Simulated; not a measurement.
# MgBr2: a single-point run

Aim: a sound single-point run of MgBr2. The structure is shown as the input types it. The cell is built on a prototype (fluorite) and needn't be the phase found in nature.

Method: density functional or hybrid calculation with the settings of its input, plane waves (as first typed).

2 further runs of the same task are left out: 2 that didn't finish.

## 1. The system as given

The structure is cubic, space group Fm-3m (No. 225). Conventional cell: a = 6.803 Å, b = 6.803 Å, c = 6.803 Å, α = 90.00°, β = 90.00°, γ = 90.00°. Mg (site symmetry m-3m) has 8 Br at 2.95 Å as nearest neighbours. Br (site symmetry -43m) is surrounded by 4 Mg at 2.95 Å.

Coordinates:

```
Mg Br
1.0
     0.00000    3.40130    3.40130
     3.40130    0.00000    3.40130
     3.40130    3.40130    0.00000
Mg Br
1 2
Direct
  0.00000 0.00000 0.00000
  0.25000 0.25000 0.25000
  0.75000 0.75000 0.75000
```

## 2. Running it

input.yaml reads:

```yaml
crystal:
  lattice:
    - [0.0, 3.4013024004, 3.4013024004]
    - [3.4013024004, 0.0, 3.4013024004]
    - [3.4013024004, 3.4013024004, 0.0]
  atoms:
    - { symbol: Mg, position: [0.0, 0.0, 0.0] }
    - { symbol: Br, position: [0.25, 0.25, 0.25] }
    - { symbol: Br, position: [0.75, 0.75, 0.75] }
kpoints:
  mp_grid: { grid: [4, 4, 4] }
hamiltonian:
  xc: pbesol
scf:
  occupations: { method: fixed }
  n_extra_bands: 4
  max_iter: 80
output:
  forces: true
  stress: true
  eigenvalues: true
basis:
  ecutwfc: 80
```

Started as:

```
> dft run input.yaml --threads 4 --pin off --max-ram 3686MiB --backend cpu --events-out ev --progress --plain --runs-dir out
```

**Question.** How will this run end, and is anything wrong with its input?

The program finished normally, with warnings (band overlap at count, cutoff below recommended, metallic iterate). Its log warns: «basis.ecutwfc = 80 eV is below the records' recommended 420 eV ...»

Look at the input: basis.ecutwfc is 80. The basis cutoff is far too low: the plane waves can't represent the orbitals near the cores. The potentials' recommended cutoff is 420 eV.

The test: delete basis.ecutwfc (the default then holds).

Time and hardware: of two timed runs behind this (inputs of 3 atoms), the shorter needed 0.51 s of wall time and the longer 0.79 s, on 4 threads (processor not recorded). Among them: PBEsol single point, 0.79 s. The program was a development build.
